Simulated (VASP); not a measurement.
B4C:

```
B C
1.0
     2.01105   -4.20528    0.00000
     2.01105    4.20528    0.00000
    -1.60180    0.00000    4.20130
B C
8 2
Direct
  0.05226 0.49914 0.18860
  0.50086 0.94774 0.31140
  0.94774 0.50086 0.81140
  0.49914 0.05226 0.68860
  0.18612 0.36728 0.67800
  0.63272 0.81388 0.82200
  0.81388 0.63272 0.32200
  0.36728 0.18612 0.17800
  0.93729 0.06271 0.25000
  0.06271 0.93729 0.75000
```

The cell was built by a generator and needn't be a form met in nature.

- Program: VASP 6.6.1
- Task: relaxation of cell and atoms
- Functional: PBE
- Potentials or basis: VASP PAW PBE potentials, release 64 (B, C)
- Cutoff: 600 eV
- k mesh: 6 × 6 × 4
- Occupations: gaussian, width 0.1 eV
- Spin: no spin polarisation

At the start: pressure -4.2 GPa; volume 7.11 Å³/atom.

Where does the relaxation end?

Over 16 steps the energy falls by 356.0 meV/atom and the volume is 6.62 Å³/atom (-6.9 %); space group C2/c (No. 15, to 0.05 Å).

Step by step:
```csv
step,energy change (eV),largest force (eV/Å),pressure (GPa),volume (Å³)
1,0.0000,2.4661,-4.17,71.06
2,-1.7897,1.1371,-6.91,69.04
3,-1.8477,1.7127,-6.17,68.63
4,-2.9596,1.0846,3.93,64.83
5,-3.1250,0.9010,11.43,62.67
6,-3.3535,0.4983,-2.92,65.69
7,-3.3953,0.4959,0.57,64.81
8,-3.5033,0.2815,0.97,65.14
9,-3.5177,0.3043,1.39,65.32
10,-3.5428,0.2401,-0.33,66.15
11,-3.5496,0.2261,0.13,65.90
12,-3.5563,0.1021,-0.14,66.03
13,-3.5574,0.0888,-0.28,66.12
14,-3.5595,0.0599,0.35,66.04
15,-3.5595,0.0445,0.25,66.06
16,-3.5602,0.0319,-0.09,66.16
```

Final structure:
```
B C
1.0
     2.07031   -3.91232   -0.27631
     2.07031    3.91232   -0.27631
    -2.25334    0.00000    4.38496
B C
8 2
Direct
  0.02000 0.49069 0.18309
  0.50931 0.98000 0.31691
  0.98000 0.50931 0.81691
  0.49069 0.02000 0.68309
  0.18229 0.31790 0.64725
  0.68210 0.81771 0.85275
  0.81771 0.68210 0.35275
  0.31790 0.18229 0.14725
  0.91729 0.08271 0.25000
  0.08271 0.91729 0.75000
```

Caveat: the k mesh is coarse (spacing up to 0.37 Å⁻¹), so the values aren't converged.

The PBE cell relaxation behind this (10 atoms in its input) took 9.9 min of wall time on one MPI rank of Intel Xeon Platinum 8488C (Sapphire Rapids). Launch command: `mpirun -np 1 vasp_std > vasp.out`. The host was shared with other jobs, which can slow a run.
